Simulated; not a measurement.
# Eigenvalues along a path: Ca (triangular monolayer)

```yaml
crystal:
  lattice:
    - [3.74103, 0.00000, 0.00000]
    - [-1.87051, 3.23983, 0.00000]
    - [0.00000, 0.00000, 16.00000]
  atoms:
    - { symbol: Ca, position: [0.00000, 0.00000, 0.50000] }
```

The layer was relaxed from a prototype, whose stability wasn't tested.

Level of theory: DFT with PBE, scalar-relativistic, in the program; a Γ-centred 15×15×1 k mesh, Fermi–Dirac smearing of 0.05 eV, no spin polarisation. LAPW: all electrons, basis error target 1 meV/atom.

This run: both vectors of the relaxed plane scaled by 0.97.

Path points, in fractions of the reciprocal vectors: Γ (0.000, 0.000, 0.000), M (0.500, 0.000, 0.000), K (0.333, 0.333, 0.000). Levels in eV from the Fermi level; bands 2 to 7, counted from the lowest band of the run. The gap is zero.

```
# k(1/Å) point b2 b3 b4 b5 b6 b7
0.000 Γ -23.76 -23.49 -23.49 -3.21 -0.14 0.77
0.242 - -23.76 -23.52 -23.50 -2.94 -0.03 0.93
0.485 - -23.75 -23.57 -23.51 -2.18 0.24 1.16
0.727 - -23.74 -23.63 -23.53 -1.13 0.51 0.70
0.970 M -23.74 -23.65 -23.53 -0.45 0.46 0.61
1.110 - -23.74 -23.65 -23.54 -0.36 0.44 0.66
1.250 - -23.74 -23.64 -23.56 -0.11 0.41 0.81
1.390 - -23.74 -23.62 -23.58 0.20 0.37 1.04
1.530 K -23.74 -23.60 -23.60 0.37 0.37 1.34
1.809 - -23.74 -23.62 -23.56 -0.50 0.55 0.78
2.089 - -23.75 -23.59 -23.52 -1.86 0.36 1.05
2.369 - -23.76 -23.52 -23.50 -2.85 0.00 0.98
2.649 Γ -23.76 -23.49 -23.49 -3.21 -0.14 0.77
```

Cost: the run behind this took 4.1 s on 2 threads of Intel Xeon Platinum 8488C (Sapphire Rapids), with a peak memory of 0.28 GiB. Command: `dft run input.yaml --threads 2 --pin off --max-ram 4096MiB --backend cpu --events-out ev --progress --plain --runs-dir out`. The host was shared, so the time is rough. The program was a development build.
